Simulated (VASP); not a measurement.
## InGa3N4: relaxation of cell and atoms with PBEsol

Crystal: InGa3N4.

```xyz
8
Lattice="-1.6384 2.8378 0.0000 -4.9153 -2.8378 0.0000 3.2769 0.0000 5.3355" Properties=species:S:1:pos:R:3 pbc="T T T"
In   -3.2769   -1.8919    2.6629
Ga   -1.6384    0.9459    2.6629
Ga   -1.6384   -0.9459    5.3306
Ga    0.0000    1.8919    5.3306
N    -1.6384    0.9459    4.6735
N     1.6384    0.9459    4.6735
N    -1.6384   -0.9459    2.0057
N     0.0000    1.8919    2.0057
```

The cell comes from a database or a generator and needn't be the stable form of this composition.

```json
{
 "Program": "VASP 6.6.1",
 "Task": "relaxation of cell and atoms",
 "Functional": "PBEsol",
 "Potentials or basis": "VASP PAW PBE potentials, release 64 (In_d, Ga_d, N)",
 "Cutoff": "600 eV",
 "k mesh": "4 × 2 × 4",
 "Occupations": "gaussian, width 0.02 eV",
 "Spin": "no spin polarisation",
 "Further INCAR settings": "ALGO = Fast; EDIFF = 1e-07; IBRION = 2; EDIFFG = -0.01; NSW = 60; ISIF = 3"
}
```

The relaxed volume is 12.32 Å³/atom, the relaxed cell is a = 3.267 Å, b = 5.667 Å, c = 6.261 Å, α = 117.17°, β = 105.12°, γ = 90.00° and the space group after relaxing (to 0.05 Å) is Cm (No. 8). The energy gained by relaxing is 74.8 meV/atom and the ionic steps are 16. The pressure after relaxing is 0.0 GPa, the largest force after relaxing is 0.007 eV/Å and the band gap on the k mesh is 1.00 eV, direct.

Forces in eV/Å, atoms in the order of the input:
```
In  -0.004 -0.002  0.005
Ga   0.000  0.000 -0.004
Ga   0.003  0.002 -0.001
Ga  -0.001  0.000  0.003
N    0.003  0.002  0.001
N    0.004  0.003  0.000
N   -0.002 -0.001 -0.003
N   -0.003 -0.002  0.000
```

Step by step:
```
step  energy change (eV)  largest force (eV/Å)  pressure (GPa)  volume (Å³)
   1              0.0000                3.4608            1.64        99.23
   2             -0.5230                0.6194           -3.82       101.07
   3             -0.5537                0.3612           -3.19       100.70
   4             -0.5766                0.2195            2.36        97.35
   5             -0.5847                0.2665            0.40        98.46
   6             -0.5907                0.1511            0.10        98.57
   7             -0.5913                0.2314           -0.02        98.62
   8             -0.5958                0.1124           -0.08        98.67
   9             -0.5974                0.0899           -0.17        98.72
  10             -0.5981                0.0446            0.16        98.51
  11             -0.5981                0.0429            0.15        98.53
  12             -0.5983                0.0287           -0.07        98.64
  13             -0.5983                0.0271           -0.05        98.64
  14             -0.5984                0.0127           -0.03        98.61
  15             -0.5984                0.0151            0.00        98.60
  16             -0.5984                0.0069            0.00        98.59
```

Final structure:
```
In Ga N
1.0
    -1.63337    2.82908    0.00000
    -4.90811   -2.83370   -0.01327
     3.28152    0.00854    5.33211
In Ga N
1 3 4
Cartesian
  -3.2777 -1.8924 2.6566
  -1.6137 0.9544 2.6442
  -1.6302 -0.9412 5.2789
  -1.6336 -0.9431 0.0411
  -1.6110 0.9559 4.6481
  1.6309 0.9416 4.7951
  -1.5387 -0.8884 1.9958
  -0.0897 1.8342 1.8850
```

Levels at points of the mesh, in eV from the valence-band top:
```tsv
k point	band 33	band 34	band 35	band 36	band 37	band 38	band 39	band 40
(0.00, 0.00, 0.00)	-1.05	-0.17	-0.11	0.00	1.00	3.51	3.71	4.18
(0.50, 0.00, 0.00)	-2.50	-2.40	-1.67	-1.28	5.02	5.12	5.61	5.81
(0.00, 0.50, 0.00)	-1.15	-1.02	-0.75	-0.48	3.60	3.71	5.17	5.64
(0.00, 0.50, 0.50)	-1.20	-1.01	-0.81	-0.47	3.30	3.64	5.15	5.58
(0.50, 0.50, 0.00)	-2.05	-1.76	-1.66	-0.99	3.73	3.85	4.58	4.98
(0.00, 0.00, 0.50)	-0.82	-0.80	-0.42	-0.24	3.25	3.48	4.63	4.96
```

It took 9.2 min on 2 MPI ranks on Intel(R) Xeon(R) Platinum 8488C (Sapphire Rapids) (shared host), peak memory 0.29 GiB a rank.

Caveat: the k mesh is coarse (spacing up to 0.63 Å⁻¹), so the values aren't converged; the PAW data sets were made with another functional, which shifts forces and pressure a little; spin-orbit coupling is left out, which moves the levels of the heavy elements.
